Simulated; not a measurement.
The calculation used DFT PBE, scalar-relativistic, plane waves, PAW. Settings: cutoff 420 eV, Γ-centred meshes spaced at most about 0.3 Å⁻¹, and about 0.25 Å⁻¹ or finer for metals (2π included), Gaussian smearing. No spin polarisation in the final relaxations.

All energies are static (0 K, no zero-point motion). All come from trial cells, and lower structures may exist.

Problem. Order these relaxed structures of Nb3Ag by energy, lowest first, with the energy over the lowest of them.
A.

```cif
data_structure
_symmetry_space_group_name_H-M 'Fm-3m'
_symmetry_Int_Tables_number 225
_cell_length_a 6.6119
_cell_length_b 6.6119
_cell_length_c 6.6119
_cell_angle_alpha 90.000
_cell_angle_beta 90.000
_cell_angle_gamma 90.000
_cell_volume 289.06
loop_
_atom_site_label
_atom_site_type_symbol
_atom_site_symmetry_multiplicity
_atom_site_Wyckoff_symbol
_atom_site_fract_x
_atom_site_fract_y
_atom_site_fract_z
_atom_site_occupancy
Nb1 Nb 4 b 0.50000 0.00000 0.00000 1
Nb2 Nb 8 c 0.25000 0.75000 0.75000 1
Ag1 Ag 4 a 0.00000 0.00000 0.00000 1
```

B.

```cif
data_structure
_symmetry_space_group_name_H-M 'P4/mmm'
_symmetry_Int_Tables_number 123
_cell_length_a 4.4997
_cell_length_b 4.4997
_cell_length_c 3.5392
_cell_angle_alpha 90.000
_cell_angle_beta 90.000
_cell_angle_gamma 90.000
_cell_volume 71.66
loop_
_atom_site_label
_atom_site_type_symbol
_atom_site_symmetry_multiplicity
_atom_site_Wyckoff_symbol
_atom_site_fract_x
_atom_site_fract_y
_atom_site_fract_z
_atom_site_occupancy
Nb1 Nb 1 b 0.00000 0.00000 0.50000 1
Nb2 Nb 2 f 0.00000 0.50000 0.00000 1
Ag1 Ag 1 d 0.50000 0.50000 0.50000 1
```

C.

```cif
data_structure
_symmetry_space_group_name_H-M 'Pm-3m'
_symmetry_Int_Tables_number 221
_cell_length_a 4.1563
_cell_length_b 4.1563
_cell_length_c 4.1563
_cell_angle_alpha 90.000
_cell_angle_beta 90.000
_cell_angle_gamma 90.000
_cell_volume 71.80
loop_
_atom_site_label
_atom_site_type_symbol
_atom_site_symmetry_multiplicity
_atom_site_Wyckoff_symbol
_atom_site_fract_x
_atom_site_fract_y
_atom_site_fract_z
_atom_site_occupancy
Nb1 Nb 3 c 0.50000 0.50000 0.00000 1
Ag1 Ag 1 a 0.00000 0.00000 0.00000 1
```

Solution. B (0 meV/atom), C (41 meV/atom), A (69 meV/atom). Forms: B Nb and Ag ordered on bcc sites, P4/mmm; C Cu3Au (L1_2) type, Pm-3m; A BiF3 (D0_3) type, Fm-3m. Counting all near atoms (those within 1.25 times the shortest distance at each site; a plus sign parts nearer from farther groups): B has Nb 8+4+2, Ag 8+4+2; C has Nb 12, Ag 12; A has Nb 8+6, Ag 8+6. Even the lowest lies +0.21 eV/atom against the elements.

Cells relaxed within their symmetry can be saddle points. Some types were kept out of the candidates beforehand, so the set may lack a known form.

Run times: 3 of the runs behind this (PBE cell relaxation; inputs of 4 atoms) took 33 to 85 s of wall time each, on one thread of Arm Neoverse V2. Launch command: `dft run input.yaml --threads 1 --pin off --max-ram 2560MiB --backend cpu --events-out ev --progress --plain --runs-dir out`. The hosts were shared, and the program was a development build.
